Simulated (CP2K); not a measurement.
**TiSe under changes of volume**

One of the cells (19.711 Å³/atom); the others are scaled copies at fixed shape and fractional positions:

```
Ti Se
1.0
     3.40340    0.00000    0.00000
     0.00000    3.40340    0.00000
     0.00000    0.00000    3.40340
Ti Se
1 1
Direct
  0.00000 0.00000 0.00000
  0.50000 0.50000 0.50000
```

The cell comes from a database or a generator and needn't be the stable form of this composition.

| Item | Value |
| --- | --- |
| Program | CP2K 2026.2 |
| Functional | PBE |
| Potentials or basis | POTENTIAL_UZH Ti GTH-PBE-q12, Se GTH-PBE-q6; TZVP-MOLOPT-PBE-GTH basis |
| Density cutoff | 6123 eV |
| k mesh | 8 × 8 × 8 |
| Occupations | fermi-dirac, width 0.05 eV |
| Spin | no spin polarisation |

```csv
volume (Å³/atom),energy over the lowest point (meV/atom),pressure (GPa)
18.528,0.00,-10.2
18.923,26.78,-11.5
19.317,56.64,-12.7
19.711,89.20,-13.7
20.105,124.09,-14.6
20.499,161.01,-15.3
20.894,?,?
```

**Question.** What does the run at 20.894 Å³/atom give?

**Answer.** Energy over the lowest point 199.69 meV/atom; pressure -16.0 GPa.

Worked out: A Birch-Murnaghan fit of order 3 (a polynomial in V^(-2/3)) to the other rows has no minimum within the range. It gives 199.75 meV/atom at 20.894 Å³/atom, against the run's 199.69, and -dE/dV = -16.0 GPa, against -16.0.

Energies are extrapolated to zero smearing.

Caveats: the basis of atomic orbitals isn't converged, which shifts pressures, moduli and gaps.

Timing: 7 timed runs behind this (PBE single point; inputs of 2 atoms) needed 19 to 29 s of wall time each (median 22 s), on one thread of Arm Neoverse V2. Launch command: `OMP_NUM_THREADS=1 cp2k.psmp -i tise_eos.inp -o tise_eos.out`. The hosts were shared with other jobs.
